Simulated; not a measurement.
An input:

```yaml
crystal:
  lattice:
    - [3.9095844549, 0.0, 0.0]
    - [-1.9547922275, 3.3857994561, 0.0]
    - [0.0, 0.0, 2.3964108189]
  atoms:
    - { symbol: Co, position: [0.0, 0.0, 0.0] }
    - { symbol: Co, position: [0.3333333333, 0.6666666667, 0.5] }
    - { symbol: Co, position: [0.6666666667, 0.3333333333, 0.5] }
hamiltonian:
  xc: pbe
  pseudopotentials:
    kind: paw
    paw:
      Co: "pseudopotentials/Co.paw"
basis:
  ecutwfc: 420
  fft_grid_basis: typed
kpoints:
  mp_grid: { grid: [12, 12, 17], shift: [0, 0, 0] }
magnetization:
  spin_polarized: false
scf:
  occupations: { method: fermi_dirac, width: 0.1 }
output:
  write_density: true
  write_potential: true
  elf: true
  volumetric_format: npy
```

Output

```
Engine: dft, x86_64-unknown-linux-gnu
Pseudopotentials: kind: paw
Pseudopotential: Co, paw, valence charge 17, recommended cutoff 420 eV (normal) 
Functional definition: PBE
  parameter kappa = 0.804
  parameter beta = 0.06672455060314922
  exchange = pbe_x(kappa = kappa, mu = beta*pi^2/3)
  correlation = pbe_c(beta = beta)
Crystal: 3 atoms, lattice volume = 31.721 Å³
Basis set: ecut = 420 eV, 621 PW (Γ)
Bands: 31, of which v1, the nominal top of the filled ones, is band 26 counted from 1 (25 counted from 0)
Symmetry: 24 space group operations
Space group: P6/mmm (ITA 191), of the structure as read, at distance tolerance 3.2e-5 Å
k-points: 171 of 2448
Non-local potential: Co, projectors of the file, l = 0: 3, l = 1: 2, l = 2: 3, l = 3: 1
PAW form: soft (Blöchl's): semilocal exchange-correlation on the pseudo side does not see the compensation charge
PAW one-centre angular grid: Co, 590 points (default); XC on 64 Gauss nodes
Initial density: superposition of atomic densities (neutral atoms: chi_scale 0, normalization atom), corrected by the library's trained network
Initial wavefunctions: pseudopotential atomic-orbital guess
Functional: x = pbe(κ = 0.804, μ = 0.2195149727645171), c = pbe(β = 0.06672455060314922)
SCF iter   1: F=—  HF=-15377.505348 eV  |F-HF|=—  |Δ(HF+E_count)|=         —  Δρ=2.43e-2  dr2=1.73e-1  ethr=1.77e-3  ⟨swp⟩=4.3  Hψ=16763  notcnv=0
SCF iter   2: F=—  HF=-15377.505736 eV  |F-HF|=—  |Δ(HF+E_count)|=   3.88e-4  Δρ=2.19e-2  dr2=1.45e-1  ethr=3.39e-4  ⟨swp⟩=1.0  Hψ=6669  notcnv=0
SCF iter   3: F=—  HF=-15377.504361 eV  |F-HF|=—  |Δ(HF+E_count)|=   1.38e-3  Δρ=8.24e-3  dr2=8.25e-3  ethr=2.85e-4  ⟨swp⟩=1.0  Hψ=5301  notcnv=0
SCF iter   4: F=—  HF=-15377.502614 eV  |F-HF|=—  |Δ(HF+E_count)|=   1.75e-3  Δρ=2.72e-3  dr2=1.05e-3  ethr=1.62e-5  ⟨swp⟩=1.0  Hψ=5303  notcnv=0
SCF iter   5: F=—  HF=-15377.502665 eV  |F-HF|=—  |Δ(HF+E_count)|=   5.12e-5  Δρ=6.68e-4  dr2=4.41e-5  ethr=2.05e-6  ⟨swp⟩=1.0  Hψ=5301  notcnv=0
SCF iter   6: F=—  HF=-15377.502677 eV  |F-HF|=—  |Δ(HF+E_count)|=   1.15e-5  Δρ=1.36e-4  dr2=2.21e-6  ethr=8.65e-8  ⟨swp⟩=1.1  Hψ=5328  notcnv=0
SCF iter   7: F=-15377.502679 eV  HF=-15377.502679 eV  |F-HF|=3.73e-8  |Δ(HF+E_count)|=   1.76e-6  Δρ=3.02e-5  dr2=8.51e-8  ethr=1.96e-10  ⟨swp⟩=2.2  Hψ=16017  notcnv=0
SCF 1 converged in 7 iterations: F = -15377.502679 eV  dr2 = 8.51e-8
SCF converged after 7 iterations
Free energy (F): -15377.502679 eV
Harris-Foulkes:  -15377.502679 eV  (|F-HF|=3.73e-8)
Internal energy: -15377.204016 eV  (E = F + TS)
E sigma→0 (E₀):  -15377.353347 eV
Entropy (-TS):   -0.298663 eV (-99.554 meV/atom)
Fermi energy:    19.214285 eV
--- Per-component energies (eV) ---
  E_band       = -704.122727
  E_kinetic    = 1365.491923
  E_local      = -8413.312279  (includes V_loc(G=0)·N_el)
  E_nonlocal   = 1360.954355
  E_hartree    = 3532.553203
  E_xc         = -478.063987
  E_vxc        = -617.013857  (∫ρ·V_xc dr)
  E_paw        = -4544.463325  (= ΣΔE_a)
  E_vpaw       = -1465.345306  (= ΣTr[D̂ρ^β])
  E_aug_tail   = 0.000267  (compensation charges beyond the density's cutoff)
  E_ewald      = -8200.364172
  E_smearing   = -0.298663  (= −TS)
  E_closure    = 0.000000  (closes the sum)
  Σ components = -15377.502679   (vs F -15377.502679, Δ=0.00e0)
--- Band table (eV; the first three rows and the last of 171) ---
  k-point 0: bands = ["-75.8982", "-75.7983", "-75.7638", "-39.3514", "-39.3514", "-39.1207", "-39.1207", "-39.0000", "-38.9323", "-38.9323", "-38.8817", "-38.8345", "10.1077", "15.0247", "16.2957", "16.2957", "16.3081", "16.3081", "16.7116", "17.1503", "17.6741", "17.6741", "18.2447", "18.2447", "18.2812", "18.2812", "19.6641", "19.6641", "26.1450", "26.1450", "26.1728"]
  k-point 1: bands = ["-75.8969", "-75.7974", "-75.7630", "-39.3505", "-39.3505", "-39.1183", "-39.1183", "-39.0082", "-38.9330", "-38.9330", "-38.8911", "-38.8428", "10.2068", "15.0848", "16.2524", "16.2524", "16.2708", "16.2708", "16.8077", "17.2129", "17.6194", "17.6194", "18.2746", "18.2746", "18.3212", "18.3212", "19.6368", "19.6368", "26.2528", "26.2528", "26.2622"]
  k-point 2: bands = ["-75.8934", "-75.7946", "-75.7606", "-39.3476", "-39.3476", "-39.1115", "-39.1115", "-39.0315", "-38.9352", "-38.9352", "-38.9180", "-38.8663", "10.5002", "15.2541", "16.1247", "16.1247", "16.1665", "16.1665", "17.0885", "17.3992", "17.5262", "17.5262", "18.2495", "18.2495", "18.4828", "18.4828", "19.5675", "19.5675", "26.5243", "26.5243", "26.5671"]
  k-point 170: bands = ["-75.8161", "-75.8161", "-75.7402", "-39.4046", "-39.1885", "-39.1744", "-39.1744", "-39.1404", "-39.1404", "-38.9873", "-38.9578", "-38.9578", "14.5056", "15.5974", "15.5974", "15.8077", "16.0397", "16.0397", "17.1431", "17.1431", "17.7514", "17.7514", "18.3885", "19.4391", "19.6012", "19.8699", "19.8699", "20.9095", "23.2824", "23.2824", "26.3868"]
```

Command:

```sh
dft run input.yaml --threads 1 --pin off --max-ram 3584MiB --backend cpu --events-out ev --progress --plain --runs-dir out
```

On 1 thread of Intel(R) Xeon(R) Platinum 8259CL CPU @ 2.50GHz (Skylake/Cascade Lake) (shared host) this took about 19 s of wall time and 15 s of CPU time.
